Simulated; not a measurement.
The elements of this relaxed trial crystal are hidden behind letters.

```
lattice vectors (Å)
   6.7120    0.0000    0.0000
   0.0000    6.7120    0.0000
   0.0000    0.0000    6.4644
fractional positions
X 0.7819 0.7819 0.5000
X 0.2181 0.2181 0.5000
X 0.7819 0.2181 0.0000
X 0.2181 0.7819 0.0000
Z 0.5000 0.5000 0.7500
Z 0.5000 0.5000 0.2500
Q 0.2948 0.2948 0.0000
Q 0.7052 0.7052 0.0000
Q 0.2948 0.7052 0.5000
Q 0.7052 0.2948 0.5000
```

These are results of DFT PBE, scalar-relativistic, plane waves, PAW, not measurements. Settings of the last relaxation (10-atom cell): 420 eV, 6×6×6 k points, Gaussian smearing of 0.02 eV, no spin polarisation.

| Item | Value |
| --- | --- |
| Space group | P4_2/mcm (No. 132) |
| Conventional cell | a = 6.712 Å, c = 6.464 Å |
| Volume per atom | 29.12 Å³ |
| Density | 4.58 g/cm³ |
| Energy over the elements | −0.885 eV/atom |
| Gap on the 6×6×6 mesh of the 10-atom cell | 0.47 eV |

Energies are uncorrected and count from the elements' standard states at the same level.

Problem. X is an s-block element of period 6, Z is a d-block element of period 4 and Q is a p-block element of period 3. Which elements are they?

Solution. X = Ba, Z = Zn, Q = P, so the formula is Ba2ZnP2. Density times volume gives a mean mass of 4.58 × 29.12/1.6605 = 80.3 u per atom, and this set has 80.4 u. Around Ba lie 2 Zn at 3.13 Å and 6 P at 3.31–3.48 Å; Zn is surrounded by 4 P at 2.53 Å, 4 Ba at 3.13 Å and 2 Zn at 3.23 Å; P has 2 Zn at 2.53 Å and 6 Ba at 3.31–3.48 Å. Other sets within the hints have nearly the same mass, so mass alone doesn't settle it; this one was computed.

Kohn–Sham gaps at this level usually fall short of measured ones. A later test with randomly moved atoms came back to the same energy, though modes that don't fit the test's cell weren't probed.

Timing: of two of the runs behind this (PBE cell relaxation; inputs of 10 atoms), the shorter took 99 s of wall time and the longer 3.2 min, on one thread of Arm Neoverse V2. Launch command: `dft run input.yaml --threads 1 --pin off --max-ram 2560MiB --backend cpu --events-out ev --progress --plain --runs-dir out`. The hosts were shared with other jobs. The program was a development build.
